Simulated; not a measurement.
**HfRh3 in the AuCu3-type structure**

Method: PBE, scalar-relativistic; no spin polarisation; PAW, 420 eV, 10×10×10 k-mesh, Gaussian smearing of 0.05 eV; PAW files: the program's generated set soft_2.

```yaml
crystal:
  lattice:
    - [3.94570, 0.00000, 0.00000]
    - [0.00000, 3.94570, 0.00000]
    - [0.00000, 0.00000, 3.94570]
  atoms:
    - { symbol: Hf, position: [0.00000, 0.00000, 0.00000] }
    - { symbol: Rh, position: [0.00000, 0.50000, 0.50000] }
    - { symbol: Rh, position: [0.50000, 0.50000, 0.00000] }
    - { symbol: Rh, position: [0.50000, 0.00000, 0.50000] }
```

The start was a prototype's sites filled with these elements; the Crystallography Open Database holds the compound in this structure.

The cell is relaxed to zero pressure at this level.

The cell has space group Pm-3m (read at 0.01 Å). In it the stress is -0.01, -0.01, -0.01, 0.00, 0.00, 0.00 GPa and the largest force component 0.000 eV/Å. Each change below starts from this cell, without further relaxation. Stress is in GPa, positive in compression, in the order xx, yy, zz, yz, xz, xy; energies are counted from the cell above and are free energies with the smearing's entropy, which match forces and stress in a metal.

**Question.** What happens when atom 1 (Hf) is moved by 0.02 Å along y?

**Answer.** The energy changes by 1.6 meV per cell, and the force on it along the shift is -0.163 eV/Å (−F/u = 8.14 eV/Å²). Stress: 0.01, 0.02, 0.01, 0.00, 0.00, 0.00.
| atom | Fx (eV/Å) | Fy | Fz |
| --- | --- | --- | --- |
| Hf1 | 0.000 | -0.163 | 0.000 |
| Rh2 | 0.000 | 0.080 | 0.000 |
| Rh3 | 0.000 | 0.080 | 0.000 |
| Rh4 | 0.000 | 0.002 | 0.000 |
In a harmonic crystal the energy would rise by −½F·u = ½ × 8.14 × 0.02² eV = 1.6 meV, which matches.

**Question.** What happens when atom 1 (Hf) is moved by 0.02 Å along x?

**Answer.** The energy changes by 1.6 meV per cell, and the force on it along the shift is -0.163 eV/Å (−F/u = 8.14 eV/Å²). Stress: 0.02, 0.01, 0.01, 0.00, 0.00, 0.00.
```
atom  Fx (eV/Å)     Fy     Fz
 Hf1     -0.163  0.000  0.000
 Rh2      0.002  0.000  0.000
 Rh3      0.080  0.000  0.000
 Rh4      0.080  0.000  0.000
```
In a harmonic crystal the energy would rise by −½F·u = ½ × 8.14 × 0.02² eV = 1.6 meV, which matches.

**Question.** What stress follows from an engineering strain of -2 % in xx, atoms carried along?

**Answer.** 6.96, 3.54, 3.54, 0.00, 0.00, 0.00 GPa; the energy changes by 26.1 meV per cell.
The change of the stress over the strain gives a clamped-atom stiffness of about 348 GPa for this component, a secant value that lies under the elastic constant in tension and over it in compression, by several per cent for each per cent of strain.
In a harmonic crystal the energy would rise by V(½Cε² − σ₀ε), with σ₀ the stress of the unstrained cell, = 26.7 meV, which matches.

**Question.** A single strain component, atoms carried along, gave the stress 3.54, 6.96, 3.54, 0.00, 0.00, 0.00. Which component, and about how large?

**Answer.** An engineering strain of -2 % in yy; the energy changes by 26.1 meV per cell.

**Question.** All atoms and the cell are disturbed at random:
```xyz
4
Lattice="3.9504 0.0337 0.0303 0.0337 4.0185 -0.0173 0.0303 -0.0173 3.9951" Properties=species:S:1:pos:R:3 pbc="T T T"
Hf    0.0874    0.0443   -0.0347
Rh    0.0075    2.0068    1.9333
Rh    2.0055    2.0169    0.0107
Rh    1.9139   -0.0332    2.0987
```
Give the energy change, the stress and the forces.

**Answer.** 210.2 meV per cell; stress -2.96, -6.30, -4.62, 0.95, -3.32, -1.83 GPa.
```
atom  Fx (eV/Å)      Fy      Fz
 Hf1     -0.940  -0.275   0.504
 Rh2     -0.052  -0.017   0.444
 Rh3      0.014   0.096   0.085
 Rh4      0.978   0.196  -1.034
```

**Question.** All atoms and the cell are disturbed at random:
```
CELL_PARAMETERS angstrom
3.90227 0.01129 0.00876
0.01129 3.92677 0.01564
0.00876 0.01564 3.92914
ATOMIC_POSITIONS crystal
Hf 0.98049 0.99836 0.97784
Rh 0.99551 0.51165 0.52267
Rh 0.52563 0.49101 0.00742
Rh 0.49836 0.99899 0.49207
```
Give the energy change, the stress and the forces.

**Answer.** 270.7 meV per cell; stress 7.40, 7.90, 6.75, -0.63, -1.78, -1.47 GPa.
```tsv
atom	Fx (eV/Å)	Fy	Fz
Hf1	1.148	0.042	1.028
Rh2	0.630	-0.573	-1.301
Rh3	-1.556	0.462	0.058
Rh4	-0.222	0.068	0.215
```

Spin–orbit coupling, which matters for such heavy elements, is left out.

The restoring force on a displaced Hf atom comes almost entirely from the two Rh sublattices whose bonds to Hf have a component along the shift. Each takes up 0.080 eV/Å, against 0.002 eV/Å for the sublattice lying in the perpendicular plane. The Hf–Rh interaction thus resists stretching and compression far more than sideways displacement, as nearly central forces would. The elastic response fits this picture: under uniaxial compression the transverse stress of 3.54 GPa is about half the axial 6.96 GPa, the ratio expected for an fcc-like lattice with central nearest-neighbour forces.

The stiffness probably stems from hybridisation between the d states of electron-poor Hf and electron-rich Rh, which fills bonding states and underlies the strong cohesion typical of compounds between early and late transition metals. Close Rh–Rh contacts should add to the resistance to compression.

Because the Hf shift repeats in every cell, its positive curvature speaks only for zone-centre motion and leaves open whether modes that enlarge the cell are stable.

Time and hardware: 7 timed runs behind this (PBE single point; inputs of 4 atoms) took 7.4 to 55 s of wall time each (median 19 s), on 2 threads of Arm Neoverse V2. Launch command: `dft run input.yaml --threads 2 --pin off --max-ram 2662MiB --backend cpu --events-out ev --progress --plain --runs-dir out`. The hosts were shared with other jobs. The program was a development build.
